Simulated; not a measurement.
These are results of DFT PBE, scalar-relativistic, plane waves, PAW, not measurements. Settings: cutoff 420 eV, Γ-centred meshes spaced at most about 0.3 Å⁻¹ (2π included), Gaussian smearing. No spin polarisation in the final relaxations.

Temperature and zero-point effects are left out. All come from trial cells, and lower structures may exist.

Task: Which of these relaxed structures of Y2AlN3 is the lowest in energy?
A.

```cif
data_structure
_symmetry_space_group_name_H-M 'I-4m2'
_symmetry_Int_Tables_number 119
_cell_length_a 3.7865
_cell_length_b 3.7865
_cell_length_c 12.2933
_cell_angle_alpha 90.000
_cell_angle_beta 90.000
_cell_angle_gamma 90.000
_cell_volume 176.26
loop_
_atom_site_label
_atom_site_type_symbol
_atom_site_symmetry_multiplicity
_atom_site_Wyckoff_symbol
_atom_site_fract_x
_atom_site_fract_y
_atom_site_fract_z
_atom_site_occupancy
Y1 Y 4 e 0.50000 0.50000 0.35660 1
Al1 Al 2 b 0.50000 0.50000 0.00000 1
N1 N 4 f 0.50000 0.00000 0.45775 1
N2 N 2 c 0.00000 0.50000 0.25000 1
```

B.

```cif
data_structure
_symmetry_space_group_name_H-M 'P-3m1'
_symmetry_Int_Tables_number 164
_cell_length_a 3.3148
_cell_length_b 3.3148
_cell_length_c 7.9774
_cell_angle_alpha 90.000
_cell_angle_beta 90.000
_cell_angle_gamma 120.000
_cell_volume 75.91
loop_
_atom_site_label
_atom_site_type_symbol
_atom_site_symmetry_multiplicity
_atom_site_Wyckoff_symbol
_atom_site_fract_x
_atom_site_fract_y
_atom_site_fract_z
_atom_site_occupancy
Y1 Y 2 d 0.66667 0.33333 0.81815 1
Al1 Al 1 b 0.00000 0.00000 0.50000 1
N1 N 2 d 0.33333 0.66667 0.64009 1
N2 N 1 a 0.00000 0.00000 0.00000 1
```

C.

```cif
data_structure
_symmetry_space_group_name_H-M 'P3m1'
_symmetry_Int_Tables_number 156
_cell_length_a 3.5318
_cell_length_b 3.5318
_cell_length_c 8.7858
_cell_angle_alpha 90.000
_cell_angle_beta 90.000
_cell_angle_gamma 120.000
_cell_volume 94.91
loop_
_atom_site_label
_atom_site_type_symbol
_atom_site_symmetry_multiplicity
_atom_site_Wyckoff_symbol
_atom_site_fract_x
_atom_site_fract_y
_atom_site_fract_z
_atom_site_occupancy
Y1 Y 1 b 0.33333 0.66667 0.01470 1
Y2 Y 1 c 0.66667 0.33333 0.65437 1
Al1 Al 1 a 0.00000 0.00000 0.32542 1
N1 N 1 a 0.00000 0.00000 0.11110 1
N2 N 1 c 0.66667 0.33333 0.39058 1
N3 N 1 b 0.33333 0.66667 0.75385 1
```

Result: B. It has Y and Al ordered on rock salt sites, space group P-3m1 (No. 164); the next, A, with space group I-4m2 (No. 119), lies 58 meV/atom higher. Counting N atoms around Al and Y (those within 1.25 times the shortest such distance or 1.15 times the sum of covalent radii; a plus sign parts nearer from farther groups), the lowest has Y 6, Al 6 and the next has Y 4+2, Al 4.

With atoms moved at random, P-3m1 came back. Other cells relaxed within their symmetry can be saddle points. Some types were kept out of the candidates beforehand, so the set may lack a known form.

Timing: 3 of the runs behind this (PBE cell relaxation; inputs of 6 atoms) took 96 s to 2.2 min of wall time each, on one thread of Intel Xeon at 2.5 GHz (Skylake/Cascade Lake). Launch command: `dft run input.yaml --threads 1 --pin off --max-ram 2560MiB --backend cpu --events-out ev --progress --plain --runs-dir out`. The hosts were shared, so the times are rough. The program was a development build.
